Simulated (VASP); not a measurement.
The system is BeTe.

```
CELL_PARAMETERS angstrom
3.51090 0.00000 0.00000
-1.75545 3.04053 0.00000
0.00000 0.00000 3.60327
ATOMIC_POSITIONS crystal
Be 0.00000 0.00000 0.50000
Te 0.66667 0.33333 0.00000
```

The cell was built by a generator and needn't be a form met in nature.

```yaml
Program: VASP 6.6.1
Task: relaxation of cell and atoms
Functional: PBE
Potentials_or_basis: VASP PAW PBE potentials, release 64 (Be, Te)
Cutoff: 520 eV
k_mesh: 5 × 5 × 4
Occupations: gaussian, width 0.15 eV
Spin: no spin polarisation
```

At the start: pressure 2.3 GPa; volume 19.23 Å³/atom.

Task: How do energy, volume and symmetry change on relaxing?

Result: Over 6 steps the energy falls by 130.5 meV/atom and the volume is 20.51 Å³/atom (+6.6 %); space group P-6m2 (No. 187, to 0.05 Å).

The path:
```csv
step,energy change (eV),largest force (eV/Å),pressure (GPa),volume (Å³)
1,0.0000,0.0000,2.34,38.46
2,-0.1829,0.0000,0.39,39.92
3,-0.2587,0.0000,-0.38,40.86
4,-0.1049,0.0000,1.37,42.32
5,-0.2603,0.0000,-0.43,41.08
6,-0.2611,0.0000,-0.47,41.01
```

Final structure:
```xyz
2
Lattice="3.8142 0.0000 0.0000 -1.9071 3.3032 0.0000 0.0000 0.0000 3.2551" Properties=species:S:1:pos:R:3 pbc="T T T"
Be    0.0000    0.0000    1.6275
Te    1.9071    1.1011    0.0000
```

Caveat: the k mesh is coarse (spacing up to 0.44 Å⁻¹), so the values aren't converged.

Time and hardware: the PBE cell relaxation behind this (2 atoms in its input) took 6.5 s of wall time on one MPI rank of Intel Xeon 6975P-C (Granite Rapids). The command was `mpirun -np 1 vasp_std > vasp.out`. The host was shared with other jobs, which can slow a run.
